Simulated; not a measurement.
**Formation energy of zincblende-structured PdTe**

Computed with an electronic-structure code (plane waves, PAW, 500 eV cutoff): r²SCAN, scalar-relativistic, collinear spin, 10×10×10 k-mesh, Gaussian smearing of 0.05 eV; PAW files: the program's generated set soft_2.

The start was a prototype's sites filled with these elements. The Crystallography Open Database lists the compound in space group P63/mmc, so this is a trial structure.

It takes space group F-43m (No. 216, cubic). The conventional cell has a = 5.997 Å, b = 5.997 Å, c = 5.997 Å, α = 90.00°, β = 90.00°, γ = 90.00°. Around Pd (site symmetry -43m) lie 4 Te at 2.60 Å. Te (site symmetry -43m) is surrounded by 4 Pd at 2.60 Å. (Shells end 15 % past the nearest neighbour.)

The elements were computed in their standard states with the same datasets, cutoff and functional. Total energies depend on the potentials used, so only differences within one code and one set of settings carry meaning.

Energy of the relaxed cell (2 atoms, smearing extrapolated to zero): -13980.884 eV. Elements, in eV/atom: Pd -6985.740, Te -6994.823.

Problem. What is the formation energy?

Solution. [-13980.884 − (1 × -6985.740 + 1 × -6994.823)] / 2 = -0.16 eV/atom, or -16 kJ per mole of atoms.

The value is for 0 K, without zero-point energy. A negative value shows stability against the elements alone, not against other compounds or structures.

For elements this heavy, spin–orbit coupling would shift levels and gaps; it isn't included here.

Timing: the run behind this (2 atoms in its input, 2 SCF iterations) took 55 s of wall time on 2 threads of Arm Neoverse V2, with a peak memory of 0.56 GiB. Launch command: `dft run input.yaml --threads 2 --pin off --max-ram 2662MiB --backend cpu --events-out ev --progress --plain --runs-dir out`. The host was shared, and the program was a development build.
